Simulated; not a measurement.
# Notes on GaBi

```
Ga Bi
1.0
     0.00000    2.97835    2.97835
     2.97835    0.00000    2.97835
     2.97835    2.97835    0.00000
Ga Bi
1 1
Direct
  0.00000 0.00000 0.00000
  0.50000 0.50000 0.50000
```

Single point with PBE, no spin polarisation. Cutoff 420 eV, PAW datasets, 10×10×10 Γ-centred k mesh, fermi-dirac filling (width 0.1 eV).

Task: What do density and ELF say about some of the short contacts?

Result: Ga–Bi at 2.98 Å: least valence density 0.23 e/Å³ and ELF 0.46 there. These are pseudo-fields; inside the PAW spheres they differ from the all-electron ones.

Task: What is the formation energy?

Result: 0.12 eV an atom against the elements' usual phases (free molecules for gases, crystals otherwise, with no correction for O₂ or N₂), so at this geometry it isn't bound against them. Relaxing would lower it.

Task: Are the atoms at rest?

Result: The forces vanish by the symmetry of the sites.

Task: Is there a gap?

Result: It is a metal, with about 1.2 states/eV a cell as the mean within 0.25 eV of the Fermi level, mostly Bi p (58 %) and Ga p (29 %).

Origin: a known structure type with other elements, at an estimated volume, so it need not be a known compound.

The run behind this (2 atoms in its input) needed 14 s of wall time on one thread (processor not recorded). The program was a development build.
